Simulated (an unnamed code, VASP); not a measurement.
# One calculation of Mo, two programs

INCAR

```
  PREC = Accurate
  ENCUT = 520
  EDIFF = 1E-6
  ISMEAR = 0
  SIGMA = 0.1
  LREAL = False
  LASPH = True
  NELM = 100
  ALGO = Normal
  ISIF = 2
  LWAVE = False
  LCHARG = False
  GGA = PE
  NBANDS = 21
```

The input KPOINTS:

```
regular mesh
0
Gamma
  6 6 6
```

The input POSCAR:

```
Mo
1.0
    1.6450638003      0.9497780279      3.9392101751
   -1.6450638003      0.9497780279      3.9392101751
    0.0000000000     -1.8995560559      3.9392101751
Mo
2
Direct
    0.0577000000      0.0577000000      0.0577000000
    0.9423000000      0.9423000000      0.9423000000
```

Input for the unnamed code:

```yaml
crystal:
  lattice:
    - [1.6450638003, 0.9497780279, 3.9392101751]
    - [-1.6450638003, 0.9497780279, 3.9392101751]
    - [0.0, -1.8995560559, 3.9392101751]
  atoms:
    - { symbol: Mo, position: [0.0577, 0.0577, 0.0577] }
    - { symbol: Mo, position: [0.9423, 0.9423, 0.9423] }
basis:
  ecutwfc: 420
kpoints:
  mp_grid: { grid: [6, 6, 6] }
hamiltonian:
  xc: pbe
scf:
  occupations: { method: gaussian, width: 0.1 }
  lower_state_search: "off"
output:
  forces: true
  stress: true
  eigenvalues: true
```

Alike in both runs: task single point; functional PBE; k mesh 6 × 6 × 6; occupations gaussian, width 0.1 eV; no spin polarisation.

|  | VASP | unnamed code |
| --- | --- | --- |
| version | VASP 6.6.1 | unnamed code |
| potentials or method | VASP PAW PBE potentials, release 64 (Mo_sv) | scalar-relativistic, plane waves, PAW |
| plane-wave cutoff (eV) | 520 | 420 |
| valence electrons in the cell | 28 | 28 |

```tsv
	VASP	unnamed code	unnamed code less VASP
gap on the k mesh at the Fermi level (eV)	none	none	-
rms of the force components (eV/Å)	112.541	100.394	-12.1470
```

Atom by atom the forces differ by 12.147 eV/Å (rms over components). A gap of «none» marks a metal or a gap that the smearing closes.

Caveats: the k mesh is coarse (spacing up to 0.38 Å⁻¹), so the values aren't converged; forces of over 1 eV/Å show positions far from the minimum, so gaps and moduli don't describe the material at rest.
